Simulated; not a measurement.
Computed with DFT PBE, scalar-relativistic, plane waves, PAW. Settings: cutoff 420 eV, Γ-centred meshes spaced at most about 0.3 Å⁻¹ (2π included), Gaussian smearing. No spin polarisation in the final relaxations.

These are static total energies at zero pressure. All come from trial cells, and lower structures may exist.

Problem. These unrelaxed guesses for NaCl are each relaxed within their symmetry. Order them by the energy at which they end, lowest first.
A.

Space group F-43m (No. 216). a = 5.829 Å, b = 5.829 Å, c = 5.829 Å, α = 90.00°, β = 90.00°, γ = 90.00°
```
atom  site  symmetry       x       y       z
  Na    4d      -43m  0.2500  0.2500  0.7500
  Cl    4b      -43m  0.5000  0.0000  0.0000
```

B.

Space group Pm-3m (No. 221). a = 5.048 Å, b = 5.048 Å, c = 5.048 Å, α = 90.00°, β = 90.00°, γ = 90.00°
| atom | site | symmetry | x | y | z |
| --- | --- | --- | --- | --- | --- |
| Na | 3d | 4/mm.m | 0.0000 | 0.5000 | 0.0000 |
| Cl | 3c | 4/mm.m | 0.5000 | 0.0000 | 0.5000 |

Solution. A (ends in F-43m, zinc blende type, 0 meV/atom), B (ends in Pm-3m, 267 meV/atom).

Cells relaxed within their symmetry can be saddle points. The part of the Crystallography Open Database at hand lists NaCl in space groups No. 221, 225; sharing a group (Pm-3m) doesn't make a cell the listed structure. Some types were kept out of the candidates beforehand, so the set may lack a known form.

Timing: of two of the runs behind this (PBE cell relaxation; inputs of 2 to 6 atoms), the shorter needed 3.1 s of wall time and the longer 14 s, on one thread of Arm Neoverse V2. Launch command: `dft run input.yaml --threads 1 --pin off --max-ram 2048MiB --backend cpu --events-out ev --progress --plain --runs-dir out`. The hosts were shared, and the program was a development build.
